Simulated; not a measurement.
A relaxation of cell and atoms of MgCdTe2, ordered on the zincblende lattice (P-4m2) with 4 atoms a cell with the program, at the level PBE. The starting cell was estimated from covalent radii.

```yaml
crystal:
  lattice:
    - [4.4923641883, 0.0, 0.0]
    - [0.0, 4.4923641883, 0.0]
    - [0.0, 0.0, 6.3531623622]
  atoms:
    - { symbol: Mg, position: [0.0, 0.0, 0.0] }
    - { symbol: Te, position: [0.0, 0.5, 0.25] }
    - { symbol: Cd, position: [0.5, 0.5, 0.5] }
    - { symbol: Te, position: [0.5, 0.0, 0.75] }
kpoints:
  mp_grid: { grid: [6, 6, 4] }
hamiltonian:
  xc: pbe
scf:
  occupations: { method: fermi_dirac, width: 0.02 }
relax:
  f_tol: 0.005
  cell: {}
```

The trajectory has 6 recorded frames, each with positions in Å and forces in eV/Å. The last, and any step after a large change of cell, is solved on a basis re-selected at its cell; pressure is positive in compression.

Step 1: energy 0.0 meV/atom from step 1, largest force component 0.400 eV/Å, pressure +4.32 GPa
```xyz
4
Lattice="4.4924 0.0000 0.0000 0.0000 4.4924 0.0000 0.0000 0.0000 6.3532" Properties=species:S:1:pos:R:3:forces:R:3 pbc="T T T"
Mg    0.0000    0.0000    0.0000    0.0000    0.0000    0.0000
Te    0.0000    2.2462    1.5883    0.0000    0.0000   -0.3995
Cd    2.2462    2.2462    3.1766    0.0000    0.0000    0.0000
Te    2.2462    0.0000    4.7649    0.0000    0.0000    0.3995
```

Step 2: energy -25.3 meV/atom from step 1, largest force component 0.498 eV/Å, pressure -1.35 GPa
```xyz
4
Lattice="4.7114 0.0000 0.0000 0.0000 4.7114 0.0000 0.0000 0.0000 6.6539" Properties=species:S:1:pos:R:3:forces:R:3 pbc="T T T"
Mg    0.0000    0.0000    0.0000    0.0000    0.0000    0.0000
Te    0.0000    2.3557    1.5399    0.0000    0.0000    0.4982
Cd    2.3557    2.3557    3.3269    0.0000    0.0000    0.0000
Te    2.3557    0.0000    5.1140    0.0000    0.0000   -0.4982
```

**Question.** Estimate where the relaxation ends.

**Answer.**
Step 3: energy -42.3 meV/atom from step 1, largest force component 0.046 eV/Å, pressure -0.54 GPa
```xyz
4
Lattice="4.6752 0.0000 0.0000 0.0000 4.6752 0.0000 0.0000 0.0000 6.5757" Properties=species:S:1:pos:R:3:forces:R:3 pbc="T T T"
Mg    0.0000    0.0000    0.0000    0.0000    0.0000    0.0000
Te    0.0000    2.3376    1.6129    0.0000    0.0000   -0.0463
Cd    2.3376    2.3376    3.2878    0.0000    0.0000    0.0000
Te    2.3376    0.0000    4.9628    0.0000    0.0000    0.0463
```

Step 4: energy -43.4 meV/atom from step 1, largest force component 0.010 eV/Å, pressure +0.02 GPa
```xyz
4
Lattice="4.6484 0.0000 0.0000 0.0000 4.6484 0.0000 0.0000 0.0000 6.5399" Properties=species:S:1:pos:R:3:forces:R:3 pbc="T T T"
Mg    0.0000    0.0000    0.0000    0.0000    0.0000    0.0000
Te    0.0000    2.3242    1.5970    0.0000    0.0000   -0.0103
Cd    2.3242    2.3242    3.2699    0.0000    0.0000    0.0000
Te    2.3242    0.0000    4.9429    0.0000    0.0000    0.0103
```

Step 5: energy -43.4 meV/atom from step 1, largest force component 0.001 eV/Å, pressure 0.00 GPa
```xyz
4
Lattice="4.6497 0.0000 0.0000 0.0000 4.6497 0.0000 0.0000 0.0000 6.5394" Properties=species:S:1:pos:R:3:forces:R:3 pbc="T T T"
Mg    0.0000    0.0000    0.0000    0.0000    0.0000    0.0000
Te    0.0000    2.3249    1.5951    0.0000    0.0000    0.0011
Cd    2.3249    2.3249    3.2697    0.0000    0.0000    0.0000
Te    2.3249    0.0000    4.9443    0.0000    0.0000   -0.0011
```

Step 6: energy -43.9 meV/atom from step 1, largest force component 0.001 eV/Å, pressure -0.01 GPa
```xyz
4
Lattice="4.6497 0.0000 0.0000 0.0000 4.6497 0.0000 0.0000 0.0000 6.5394" Properties=species:S:1:pos:R:3:forces:R:3 pbc="T T T"
Mg    0.0000    0.0000    0.0000    0.0000    0.0000    0.0000
Te    0.0000    2.3249    1.5951    0.0000    0.0000    0.0012
Cd    2.3249    2.3249    3.2697    0.0000    0.0000    0.0000
Te    2.3249    0.0000    4.9443    0.0000    0.0000   -0.0012
```

The walk took 5 steps and changed the volume by +10.3 %. The last SCF, on a fresh basis, lies 43.9 meV an atom below the first. Final cell: it is tetragonal, P-4m2 (No. 115); conventional cell a = 4.650 Å, c = 6.539 Å, 35.35 Å³ an atom. Mg has 4 Te at 2.82 Å; Te has 2 Mg at 2.82 Å and 2 Cd at 2.87 Å; Cd has 4 Te at 2.87 Å.

Command: `dft run input.yaml --threads 2 --pin off --max-ram 2211MiB --backend cpu --events-out ev --progress --plain --runs-dir out`.

No spin polarisation and no zero-point or thermal motion; the cell was built from a prototype and may be hypothetical.

Wall-clock times with 4 atoms in the input: PBE band structure, 7.6 s; PBE relaxation, 16 s. They ran on 2 threads (processor not recorded). Each time covers all that its run computed. The program was a development build.
